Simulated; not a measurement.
# CuScO2: the cell at several levels of theory

One table from this session's results is given with a row withheld; the runs are named, their logs left out.

The runs shown are made with an electronic-structure code. PAW datasets, plane waves, zero pressure. All values are calculated for a non-magnetic cell, which may be hypothetical.

## The cell

This is the cell as the run starts from it, not yet at rest; its lengths are not the crystal's.

It is trigonal, R-3m (No. 166); conventional cell a = 3.037 Å, c = 14.879 Å, 9.91 Å³ an atom. Cu has 6 O at 2.15 Å; Sc has 6 O at 2.15 Å; O has 3 Cu at 2.15 Å and 3 Sc at 2.15 Å.

As a file:

```cif
data_structure
_symmetry_space_group_name_H-M 'R-3m:H'
_symmetry_Int_Tables_number 166
_cell_length_a 3.0372
_cell_length_b 3.0372
_cell_length_c 14.8790
_cell_angle_alpha 90.000
_cell_angle_beta 90.000
_cell_angle_gamma 120.000
_cell_volume 118.86
loop_
_atom_site_label
_atom_site_type_symbol
_atom_site_symmetry_multiplicity
_atom_site_Wyckoff_symbol
_atom_site_fract_x
_atom_site_fract_y
_atom_site_fract_z
_atom_site_occupancy
Cu1 Cu 3 a 0.00000 0.00000 0.00000 1
Sc1 Sc 3 b 0.66667 0.33333 0.83333 1
O1 O 6 c 0.33333 0.66667 0.91667 1
```

Set-up of the first run:

File input.yaml:

```yaml
crystal:
  lattice:
    - [1.518580402, 0.8767528039, 4.9596628242]
    - [-1.518580402, 0.8767528039, 4.9596628242]
    - [0.0, -1.7535056077, 4.9596628242]
  atoms:
    - { symbol: Cu, position: [1.0, 0.0, 0.0] }
    - { symbol: Sc, position: [0.5, 0.5, 0.5] }
    - { symbol: O, position: [0.25, 0.25, 0.25] }
    - { symbol: O, position: [0.75, 0.75, 0.75] }
kpoints:
  mp_grid: { grid: [8, 8, 8] }
hamiltonian:
  xc: pbe
scf:
  occupations: { method: fermi_dirac, width: 0.02 }
relax:
  f_tol: 0.005
  cell: {}
```

The run is started by

```console
> dft run input.yaml --threads 2 --pin off --max-ram 2211MiB --backend cpu --events-out ev --progress --plain --runs-dir out
```

Steps of the session up to this table: Relaxing with PBE; Relaxing with r2SCAN; Relaxing with PBEsol; Relaxing with LDA; Relaxing with HSE06.

One of the session's tables, all rows but one given; the rest of the session is left out.

It belongs to the step «The cells side by side». 

```
 level  a (Å)   c (Å)  volume (Å³/atom)
   PBE  3.201  14.999            11.092
r2SCAN      ?       ?                 ?
PBEsol  3.174  14.442            10.499
   LDA  3.147  14.106            10.084
 HSE06  3.164  15.158            10.953
```

Q: Estimate the row for r2SCAN from the others.

The run gave: a (Å): 3.177; c (Å): 14.775; volume (Å³/atom): 10.762. In the column «a (Å)» it lies between PBEsol (3.174) and PBE (3.201).

The volume runs from LDA (least) to PBE (most), a spread of 10.0 %, or 3.2 % in length if all axes shared it alike. The meshes differ: PBE 8×8×8, r2SCAN 8×8×8, PBEsol 8×8×8, LDA 8×8×8, HSE06 6×6×6.

Wall times with 4 atoms in the input: PBEsol relaxation, 13 s; LDA relaxation, 16 s; PBE relaxation, 17 s; r2SCAN relaxation, 20 s; HSE06 relaxation, 5.3 min. They ran on 2 threads of Arm Neoverse V2. Each time covers all that its run computed. The hosts were shared with other jobs. The program was a development build.
